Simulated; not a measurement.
## What DFT gives for ZrIr

```xyz
2
Lattice="3.1319 0.0000 0.0000 0.0000 3.1319 0.0000 0.0000 0.0000 3.1319" Properties=species:S:1:pos:R:3 pbc="T T T"
Ir    1.5660    1.5660    1.5660
Zr    0.0000    0.0000    0.0000
```

Single point with PBE, no spin polarisation. Cutoff 420 eV, PAW datasets, 8×8×8 Γ-centred k mesh, methfessel-paxton filling (width 0.0298 eV).

(1) What does the stress say?

(2) What do density and ELF say about some of the short contacts?

(3) What happens at the Fermi level?

(4) How is the charge shared?

(5) Is it stable against the elements?

Origin: a known structure type with other elements, at an estimated volume, so it need not be a known compound. Caveats: atoms or cell far from equilibrium.

Answers

(1) The pressure is 43.3 GPa (compression positive), so with the atoms held at these fractions the cell would first expand.

(2) Ir–Zr at 2.71 Å: least valence density 0.37 e/Å³ and ELF 0.22 there. Ir–Ir at 3.13 Å: least valence density 0.29 e/Å³ and ELF 0.35 there. Zr–Zr at 3.13 Å: least valence density 0.19 e/Å³ and ELF 0.18 there. Both are smooth PAW fields, read partly inside the augmentation spheres.

(3) It is a metal, with about 1.7 states/eV a cell as the mean within 0.25 eV of the Fermi level, mostly Ir d (44 %) and Zr d (41 %).

(4) Bader charges in e: Zr +1.50, Ir -1.50. In the mean Zr gives up most and Ir takes most.

(5) -0.48 eV an atom against the elements' usual phases (free molecules for gases, crystals otherwise, with no correction for O₂ or N₂), so it is bound against them; other compounds may still compete. Relaxing would lower it.

The run behind this (2 atoms in its input) took 24 s of wall time on one thread (processor not recorded). The program was a development build.
